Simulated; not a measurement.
All numbers below come from DFT PBE, scalar-relativistic, plane waves, PAW. Settings: cutoff 420 eV, Γ-centred meshes spaced at most about 0.3 Å⁻¹, and about 0.25 Å⁻¹ or finer for metals (2π included), Gaussian smearing. No spin polarisation.

Each guess is relaxed in cell and atoms at zero pressure, on a coarse mesh first where it starts far from rest and then on a converged one. The steps can't lower the symmetry of the start, but it can rise. Energies are static (0 K, no zero-point motion).

Two unrelaxed guesses for MgBeS3:

A.

```
CELL_PARAMETERS angstrom
4.64915 0.00000 0.00000
0.00000 4.64915 0.00000
0.00000 0.00000 4.64915
ATOMIC_POSITIONS crystal
Mg 0.50000 0.50000 0.50000
Be 0.00000 0.00000 0.00000
S 0.00000 0.50000 0.50000
S 0.50000 0.50000 0.00000
S 0.50000 0.00000 0.50000
```

B.

```
CELL_PARAMETERS angstrom
2.33033 -3.95130 0.00000
2.33033 3.95130 0.00000
0.00000 0.00000 5.55615
ATOMIC_POSITIONS crystal
Mg 0.50000 0.50000 0.00000
Be 0.00000 0.00000 0.50000
S 0.50000 0.50000 0.50000
S 0.19054 0.80946 0.50000
S 0.80946 0.19054 0.50000
```

Question: Where do they end, and which end is lower?

Answer: B ends lower, by 0.72 eV/atom. A: Pm-3m at 20.1 Å³/atom → Pm-3m (cubic perovskite type) at 21.3 Å³/atom; B: Cmmm at 20.5 Å³/atom → Cmmm at 23.6 Å³/atom. Counting S atoms around Be and Mg (those within 1.25 times the shortest such distance or 1.15 times the sum of covalent radii, 1.27 where that leaves under three; a plus sign parts nearer from farther groups; the shortest distance is added where it exceeds 1.18 times the sum of covalent radii), the end of A has Mg 6, Be 12 from 3.4 Å and the end of B has Mg 2, Be 2+2. End of A. Conventional cell: a = 4.744 Å. Around Mg lie 6 S at 2.37 Å; around Be lie 12 S at 3.35 Å (long against covalent radii, as for large ions); S is surrounded by 2 Mg at 2.37 Å, 4 Be at 3.35 Å and 8 S at 3.35 Å. End of B. Conventional cell: a = 4.982 Å, b = 10.418 Å, c = 4.555 Å. Mg is surrounded by 2 S at 2.28 Å; around Be lie 2 S at 1.97 Å and 2 S at 2.49 Å; around S on a site of symmetry mmm lie 2 Mg at 2.28 Å and 2 Be at 2.49 Å; 1 more site not described.

Ends held by symmetry can be saddle points. Neither end is the lowest form computed: that has space group P1 (No. 1) and lies 0.82 eV/atom below the better end. Weakly bound directions are ill-defined at this level, which has no dispersion term (Cmmm), and this can change margins and order among such cells. Some types were kept out of the candidates beforehand, so the set may lack a known form.
